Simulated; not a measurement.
Method: DFT PBE, scalar-relativistic, plane waves, PAW. The final run on the 3-atom cell used 420 eV, a Γ-centred 9×9×1 mesh, 0.02 eV smearing and no spin polarisation.

Formation energies are uncorrected and refer to the elements' standard structures at the same level (Cl₂ as a molecule). The references include grey tin.

Problem. Give a relaxed trial structure of a two-dimensional semiconductor with formula SnCl2, with a gap near 2.4 eV, a formation energy near −1.02 eV/atom and about 5.3 Å² per atom, in a cell of 3 atoms.

Solution. SnCl2, layer group p-3m1 (No. 72). The sheet is periodic along a and b; c holds vacuum. Sn at height 1.49 Å has 6 Cl at 2.89 Å; Cl at height 2.97 Å has 3 Sn at 2.89 Å.

```yaml
crystal:
  periodic: [true, true, false]
  lattice:
    - [4.29684, 0.00000, 0.00000]
    - [-2.14842, 3.72117, 0.00000]
    - [0.00000, 0.00000, 28.96085]
  atoms:
    - { symbol: Sn, position: [0.00000, 0.00000, 0.29416] }
    - { symbol: Cl, position: [0.66667, 0.33333, 0.34549] }
    - { symbol: Cl, position: [0.33333, 0.66667, 0.24282] }
```

* Area per atom: 5.33 Å²
* Thickness between the outermost nuclei: 2.97 Å
* Energy over the elements: −1.016 eV/atom
* Gap on the 9×9×1 mesh of the 3-atom cell: 2.37 eV

The structure comes from a generated guess, relaxed at this level; another structure or a mixture of phases may lie lower. Other answers may fit too; this one was computed.

Kohn–Sham gaps at this level usually fall short of measured ones. A structure relaxed within its symmetry needn't be a true minimum.

Wall time of the runs with 3 atoms in the input, where recorded: PBE single point, 4.5 s; PBE cell relaxation (2 runs), 34 to 61 s each. They ran on one thread of Arm Neoverse V2. Launch command: `dft run input.yaml --threads 1 --pin off --max-ram 2048MiB --backend cpu --events-out ev --progress --plain --runs-dir out`. This isn't a like-for-like benchmark. The hosts were shared with other jobs. The program was a development build.
